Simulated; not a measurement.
# TlCl (Pm-3m): how far a G0W0 gap depends on its settings, part 2 of 2

unnamed code, plane waves. The steps go on from the part before.

## (4) From HSE06, 150 empty bands, 100 eV

input.yaml reads:

```yaml
crystal:
  lattice:
    - [3.8388256296, 0.0, 0.0]
    - [0.0, 3.8388256296, 0.0]
    - [0.0, 0.0, 3.8388256296]
  atoms:
    - { symbol: Tl, position: [0.0, 0.0, 0.0] }
    - { symbol: Cl, position: [0.5, 0.5, 0.5] }
kpoints:
  mp_grid: { grid: [2, 2, 2] }
hamiltonian:
  xc: hse06
scf:
  occupations: { method: fixed }
gw:
  n_empty_bands: 150
  ecut_chi: 100
  qp_bands: [v1, c1]
  qp_kpoints: band_edges
  screening: { model: contour_deformation }
```

The run is started by

```sh
> dft run input.yaml --threads 4 --pin off --max-ram 3686MiB --backend cpu --events-out ev --progress --plain --runs-dir out
```

What it wrote:

```text
Warning: RAYON_NUM_THREADS=4 ignored (pool sized by the plan → 4); use --threads N
exact exchange: scf.exx.singularity resolves to wigner_seitz, which cuts the screened interaction at the faces of the exchange supercell's Wigner-Seitz cell, so that each pair interacts once, at the shortest of its separations (the periodic images that this leaves out come, for a point-like exchange hole, to about 0.073 eV on a filled level). The cut falls within the interaction's reach, and what an exchange supercell this small leaves in the energy, the band gaps and, where it is computed, the pressure is not bounded here. The exchange supercell (the smallest cell that an SCF of this deck is solved on times the 2×2×2 mesh of the exchange sum) has its nearest image at L = 7.68 Å, 1.60 times the interaction's range 1/ω = 4.81 Å. A denser mesh of the exchange sum (kpoints.mp_grid; where a k-mesh is refused, the cell repeated along its short axes), shrinks what is left. The k-mesh (kpoints.mp_grid) can leave an error of its own, as it does under a semilocal functional: two runs of this structure under PBE, one on that k-mesh and one on a denser one or on the cell repeated (per cell), show about how large it is in the energy; in a metal the hybrid's can be larger than they show. Converge the k-mesh under the hybrid itself. See scf.exx.q_mesh
Engine: dft, aarch64-unknown-linux-gnu
Pseudopotentials: kind: paw
Pseudopotential: Tl, paw, valence charge 13, recommended cutoff 420 eV (normal), Tl.paw
Pseudopotential: Cl, paw, valence charge 7, recommended cutoff 420 eV (normal), Cl.paw
Functional definition: HSE06
  parameter a = 0.25
  parameter omega = 0.11/bohr
  exchange = pbe_x - a*pbe_x_sr(omega) + a*exact_x_sr(omega)
  correlation = pbe_c
davidson cushion auto → on  (no smearing: the cushion is to keep the highest requested band from converging to the state above it; pin scf.eigensolver.cushion to override)
Crystal: 2 atoms, lattice volume = 56.571 Å³
Basis set: ecut = 420 eV, 1141 PW (Γ)
Bands: 14, of which v1, the nominal top of the filled ones, is band 10 counted from 1 (9 counted from 0)
Symmetry: 48 space group operations
Space group: Pm-3m (ITA 221), of the structure as read, at distance tolerance 3.8e-5 Å
k-points: 4 of 8
Non-local potential: Tl, projectors of the file, l = 0: 2, l = 1: 2, l = 2: 2, l = 3: 1
Non-local potential: Cl, projectors of the file, l = 0: 2, l = 1: 2, l = 2: 2
PAW form: soft (Blöchl's): semilocal exchange-correlation on the pseudo side does not see the compensation charge
PAW frozen core: Tl, regenerated for the run's functional, and the local potential with it (the file was generated under x = pbe(κ = 0.804, μ = 0.2195149727645171), c = pbe(β = 0.06672455060314922))
PAW frozen core: Cl, regenerated for the run's functional, and the local potential with it (the file was generated under x = pbe(κ = 0.804, μ = 0.2195149727645171), c = pbe(β = 0.06672455060314922))
PAW one-centre angular grid: Tl, 590 points (default); XC on 64 Gauss nodes
PAW one-centre angular grid: Cl, 110 points (default); XC on 64 Gauss nodes
Initial density: superposition of atomic densities (neutral atoms: chi_scale 0, normalization atom), corrected by the library's trained network
Initial wavefunctions: pseudopotential atomic-orbital guess
Functional: x = pbe(κ = 0.804, μ = 0.2195149727645171), c = pbe(β = 0.06672455060314922), warm-up for x = pbe(κ = 0.804, μ = 0.2195149727645171) + 0.25 (exact − pbe) at short range (hse, ω = 0.20786987370883472 Å⁻¹), c = pbe(β = 0.06672455060314922); HSE06 as pw.x's `hse` composes it (authors' and Libxc's form: `xc: wpbeh`)
SCF iter   1: F=—  HF=-12525.224272 eV  |F-HF|=—  |Δ(HF+E_count)|=         —  Δρ=4.44e-3  dr2=2.05e-2  ethr=1.77e-3  ⟨swp⟩=10.0  Hψ=257  notcnv=0
preconditioner: auto → none  [insulator: Δε(μ)=2.066 eV  Ē_g=13.495 eV  n_scr=6 (ndim 8)  ℏωp=22.1 eV  f_vac=0.000]
iter 2 solved again at ethr=5.07e-6 eV; its pass at ethr=1.02e-4 eV (dr2=1.01e-3 eV) is discarded
SCF iter   2: F=—  HF=-12525.218792 eV  |F-HF|=—  |Δ(HF+E_count)|=   5.48e-3  Δρ=1.55e-3  dr2=1.02e-3  ethr=5.07e-6  ⟨swp⟩=3.0  Hψ=288  notcnv=0  defer=4
SCF iter   3: F=-12525.218913 eV  HF=-12525.218811 eV  |F-HF|=1.02e-4  |Δ(HF+E_count)|=   1.86e-5  Δρ=7.07e-4  dr2=1.99e-4  ethr=5.07e-6  ⟨swp⟩=3.0  Hψ=138  notcnv=0  defer=1
SCF 1 stopped early in 3 iterations: F = -12525.218913 eV  dr2 = 1.99e-4
Initial density: handed on by an earlier stage of this run
Initial wavefunctions: those handed on with the density
Functional: x = pbe(κ = 0.804, μ = 0.2195149727645171) + 0.25 (exact − pbe) at short range (hse, ω = 0.20786987370883472 Å⁻¹), c = pbe(β = 0.06672455060314922); HSE06 as pw.x's `hse` composes it (authors' and Libxc's form: `xc: wpbeh`)
Exchange kernel: α = 0.2500, screened, ω = 0.2079 Å⁻¹, Wigner–Seitz truncation, v(0) = 752.0497 eV·Å³, q-mesh 2×2×2, nearest image of the exchange supercell L = 7.68 Å, pair-density grid 18×18×18, without the augmentation charges, whose exchange is taken in its separable form by FFT convolution over the k-point mesh (sized by the pseudopotential files, 25×25×25 at the most), smooth part of the exact exchange by density-matrix convolution
Frozen-core exchange: fock
SCF iter   1: F=—  HF=-12529.402138 eV  |F-HF|=—  |Δ(HF+E_count)|=         —  Δρ=4.92e-3  dr2=1.46e-2  ethr=9.96e-6  ⟨swp⟩=6.0  Hψ=258  notcnv=0
preconditioner: auto → none  [insulator: Δε(μ)=2.866 eV  Ē_g=15.429 eV  n_scr=6 (ndim 8)  ℏωp=22.1 eV  f_vac=0.000]
SCF iter   2: F=—  HF=-12529.396914 eV  |F-HF|=—  |Δ(HF+E_count)|=   5.22e-3  Δρ=1.43e-3  dr2=1.33e-3  ethr=9.96e-6  ⟨swp⟩=3.0  Hψ=182  notcnv=0
SCF iter   3: F=—  HF=-12529.400243 eV  |F-HF|=—  |Δ(HF+E_count)|=   3.33e-3  Δρ=7.71e-4  dr2=3.00e-4  ethr=4.85e-6  ⟨swp⟩=3.0  Hψ=156  notcnv=0
SCF iter   4: F=—  HF=-12529.400141 eV  |F-HF|=—  |Δ(HF+E_count)|=   1.02e-4  Δρ=1.06e-4  dr2=6.17e-6  ethr=1.42e-6  ⟨swp⟩=3.0  Hψ=141  notcnv=0
SCF iter   5: F=-12529.400143 eV  HF=-12529.400143 eV  |F-HF|=1.64e-8  |Δ(HF+E_count)|=   1.31e-6  Δρ=1.88e-5  dr2=1.46e-6  ethr=2.43e-8  ⟨swp⟩=4.0  Hψ=177  notcnv=0
SCF 2 stopped early in 5 iterations: F = -12529.400143 eV  dr2 = 1.46e-6
hybrid outer 1: dexx = +3.786e-3 eV, tail = 8.22e-6 eV
Exchange kernel: α = 0.2500, screened, ω = 0.2079 Å⁻¹, Wigner–Seitz truncation, v(0) = 752.0497 eV·Å³, q-mesh 2×2×2, nearest image of the exchange supercell L = 7.68 Å, pair-density grid 18×18×18, without the augmentation charges, whose exchange is taken in its separable form by FFT convolution over the k-point mesh (sized by the pseudopotential files, 25×25×25 at the most), smooth part of the exact exchange by density-matrix convolution
Frozen-core exchange: fock
SCF iter   1: F=—  HF=-12529.400033 eV  |F-HF|=—  |Δ(HF+E_count)|=         —  Δρ=2.89e-5  dr2=5.97e-7  ethr=2.06e-7  ⟨swp⟩=2.2  Hψ=129  notcnv=0
preconditioner: auto → none  [insulator: Δε(μ)=2.840 eV  Ē_g=15.376 eV  n_scr=6 (ndim 8)  ℏωp=22.1 eV  f_vac=0.000]
iter 2 solved again at ethr=1.33e-10 eV; its pass at ethr=2.87e-9 eV (dr2=2.66e-8 eV) is discarded
SCF iter   2: F=-12529.400033 eV  HF=-12529.400033 eV  |F-HF|=1.29e-8  |Δ(HF+E_count)|=   1.24e-7  Δρ=1.08e-5  dr2=3.24e-8  ethr=1.33e-10  ⟨swp⟩=2.8  Hψ=305  notcnv=0
SCF 3 converged in 2 iterations: F = -12529.400033 eV  dr2 = 3.24e-8
hybrid outer 2: dexx = +7.057e-8 eV, tail = 7.81e-8 eV, Δε = 2.34e-3 eV (about 3.30e-4 eV left of the loop's levels)
the search or the solves at the SCF's close seem to have found levels that the self-consistency loop had missed (the run counts 1). By its estimate they hold under 1e-12 electrons; where the run keeps them, the occupations were computed again with them
NSCF: frozen V_eff on 4 k-points
Exchange-term sweep: 0 of 4 (spin, k) points
Exchange-term sweep: 1 of 4 (spin, k) points
Exchange-term sweep: 2 of 4 (spin, k) points
Exchange-term sweep: 3 of 4 (spin, k) points
Exchange-term sweep: 4 of 4 (spin, k) points
G₀W₀ screening: q 1/4
G₀W₀ screening: q 2/4
G₀W₀ screening: q 3/4
G₀W₀ screening: q 4/4
G₀W₀ self-energy: k 1/4
G₀W₀ self-energy: k 2/4
G₀W₀ self-energy: k 3/4
G₀W₀ self-energy: k 4/4
hybrid SCF converged: 2 outer / 7 inner (+3 warm-up), last move |dexx| = 7.06e-8 eV, tail = 7.81e-8 eV
Stability not checked: this state was not tested for a lower state beside it, because the functional holds exact exchange (a hybrid, or Hartree-Fock), whose exchange loop this test does not read (fock_operator; see scf.lower_state_search)
Free energy (F): -12529.400033 eV
Frozen-core exchange: fock
Harris-Foulkes:  -12529.400033 eV  (|F-HF|=1.29e-8)
Internal energy: -12529.400033 eV  (E = F + TS)
E sigma→0 (E₀):  -12529.400033 eV
Fermi energy:    4.709014 eV
--- Per-component energies (eV) ---
  E_band       = -67.395560
  E_kinetic    = 495.189494
  E_local      = -1198.290510  (includes V_loc(G=0)·N_el)
  E_nonlocal   = 345.610911
  E_hartree    = 426.538662
  E_xc         = -270.650203
  E_vxc        = -211.582363  (∫ρ·V_xc dr)
  E_exx        = -43.241607  (= α·E_x^exact, valence–valence)
  E_paw        = -10851.140483  (= ΣΔE_a)
  E_vpaw       = -264.919691  (= ΣTr[D̂ρ^β])
  E_aug_tail   = 0.000124  (compensation charges beyond the density's cutoff)
  E_ewald      = -1433.809200
  E_core_change = 0.392779  (= ΣΔE_core)
  E_smearing   = -0.000000  (= −TS)
  E_closure    = -0.000000  (closes the sum)
  Σ components = -12529.400033   (vs F -12529.400033, Δ=1.82e-12)
--- Band table (eV) ---
  k-point 0: bands = ["-10.4928", "-6.6247", "-6.6247", "-6.3943", "-6.3943", "-6.3943", "-0.0209", "2.8603", "2.8603", "2.8603", "13.4506", "13.4506"]
  k-point 1: bands = ["-10.2202", "-6.6114", "-6.4742", "-6.4742", "-6.4608", "-6.3872", "-1.2140", "3.3138", "3.3138", "4.7090", "7.5495", "12.2126"]
  k-point 2: bands = ["-10.1117", "-6.5301", "-6.4503", "-6.4503", "-6.3995", "-6.3272", "1.2153", "1.3534", "1.3534", "3.3659", "10.4857", "10.4857"]
  k-point 3: bands = ["-9.8967", "-6.5717", "-6.5717", "-6.5717", "-6.3234", "-6.3234", "2.3313", "2.3313", "2.3313", "2.5077", "7.9804", "7.9804"]
  guard bands above this table: 2 of the run's 14 bands. The solve was not asked for them (output.publish_guard_bands: true or output.eigenvalues: true publishes all)
--- G₀W₀: contour deformation, 6 samples at zero and on the imaginary axis and 1 off it, 8 q-points, 150 empty bands' worth ---
  eigenvalues of the whole cell's RPA ε∞ on this k-mesh (on a slab, of 1 + 4πα/V) = 8.1772, 8.1772, 8.1772; static W/v taken at q = 0 is 0.122291
  bands read: the sum over 160 bands ends inside a degenerate multiplet in 2 slots, whose members it reads at an even weight; the widest, k=0: bands 159 to 161 (counted from 1) at 2/3 each
  gw.qp_kpoints: band_edges: 4 of 4 stored k-points solved, in 1 pass; an edge of the gap read off the rows below is read off those points alone
    ik  band        ε_KS         Σx   Σc(E_QP)       V_xc       Z   E_QP_lin       E_QP  E_QP is
     0    10      2.8603   -20.4079     3.4341   -16.8329  0.7375     2.7190     2.7194  root
     0    11     13.4506    -4.6486    -4.4888    -8.8473  0.8124    13.1640    13.1605  root
     1    10      4.7090   -20.2045     2.1182   -17.8052  0.7683     4.4265     4.4279  root
     1    11      7.5495    -6.1613    -3.7939    -9.9046  0.7981     7.4988     7.4988  root
     2    10      3.3659   -21.1645     3.4395   -17.6095  0.7402     3.2501     3.2504  root
     2    11     10.4857    -8.3428    -3.9579   -12.3833  0.7746    10.5684    10.5682  root
     3    10      2.5077   -17.7718     1.2871   -15.7714  0.7878     1.7845     1.7944  root
     3    11      7.9804    -5.6235    -3.7618    -9.3337  0.7994     7.9288     7.9287  root
```

Wall time 22 s (4 threads of Arm Neoverse N1, shared host); peak memory 0.43 GiB.

On its 2×2×2 mesh the gap goes from 2.84 eV (HSE06) to 3.07 eV, a shift of +0.23 eV, with 150 empty bands and a screening cutoff of 100 eV. The renormalisation factors Z of the two edge bands lie between 0.74 and 0.81.

## (5) From PBE, 15 empty bands, 60 eV

input.yaml: that of step 4 with these lines changed.

```diff
@@ -11,3 +11,3 @@
 hamiltonian:
-  xc: hse06
+  xc: pbe
 scf:
@@ -15,4 +15,4 @@
 gw:
-  n_empty_bands: 150
-  ecut_chi: 100
+  n_empty_bands: 15
+  ecut_chi: 60
   qp_bands: [v1, c1]
```

The run is started by

```sh
> dft run input.yaml --threads 4 --pin off --max-ram 3686MiB --backend cpu --events-out ev --progress --plain --runs-dir out
```

What it wrote (excerpt; [...] marks lines left out):

```text
Warning: RAYON_NUM_THREADS=4 ignored (pool sized by the plan → 4); use --threads N
[...]
[... 4 set-up lines as earlier in the session ...]
[...]
Crystal: 2 atoms, lattice volume = 56.571 Å³
Basis set: ecut = 420 eV, 1141 PW (Γ)
Bands: 14, of which v1, the nominal top of the filled ones, is band 10 counted from 1 (9 counted from 0)
[... 2 set-up lines as earlier in the session ...]
k-points: 4 of 8
[...]
SCF iter   1: F=—  HF=-12525.226633 eV  |F-HF|=—  |Δ(HF+E_count)|=         —  Δρ=4.98e-3  dr2=2.57e-2  ethr=1.77e-3  ⟨swp⟩=4.0  Hψ=247  notcnv=0  defer=5
[...]
  gw.qp_kpoints: band_edges: 4 of 4 stored k-points solved, in 1 pass; an edge of the gap read off the rows below is read off those points alone
  `?` marks the rows in doubt; gw_qp.tsv's column doubts and the gw_qp event give each row's grounds
    ik  band        ε_KS         Σx   Σc(E_QP)       V_xc       Z   E_QP_lin       E_QP  E_QP is
     0    10      3.8326   -20.3435     4.4245   -15.7794  0.7057     3.6925     3.6931  root
     0    11     12.9928    -7.9872    -3.8900   -13.2337  0.7901    14.4945    14.3493  root ?
     1    10      5.3052   -20.3701     3.2636   -17.2838  0.7395     5.4818     5.4825  root
     1    11      7.2897    -6.3397    -3.3824   -10.3100  0.7754     7.8862     7.8776  root
     2    10      4.3231   -21.1839     4.4644   -16.6446  0.7098     4.2481     4.2483  root
     2    11     10.1161    -8.7894    -3.4444   -13.1451  0.7408    11.0628    11.0274  root
     3    10      3.3402   -20.5336     4.4189   -15.8679  0.7047     3.0914     3.0933  root
     3    11      7.7286    -5.7992    -3.3132    -9.7432  0.7765     8.3696     8.3594  root
```

Run time: 0.87 s. Hardware: 4 threads of Arm Neoverse N1, shared host; peak memory 0.28 GiB.

With 15 empty bands and 60 eV for the screening, the 2×2×2 mesh shows 1.98 eV for PBE and 2.40 eV for the quasiparticles (+0.42 eV). The renormalisation factors Z of the two edge bands lie between 0.70 and 0.79.

## (6) Results

What follows sums up all 2 parts.

```
start  potentials  frequencies  empty bands  cutoff (eV)   mesh  Kohn-Sham gap (eV)  G0W0 gap (eV)
HSE06         PAW         pole           60           80  2×2×2                2.84           2.99
HSE06         PAW         full          150          100  2×2×2                2.84           3.07
  PBE         PAW         full           15           60  2×2×2                1.98           2.40
```

Gaps are those on each run's own mesh. Runs that failed or were set aside have no row.

Over the runs in the table the G0W0 gap on the mesh spans 2.40 to 3.07 eV, and the shift from the starting levels +0.15 to +0.41 eV; where more than one setting differs between two runs, no single one explains their difference. No extrapolation in bands, cutoff or mesh was made for G0W0. Spin-orbit coupling is left out.
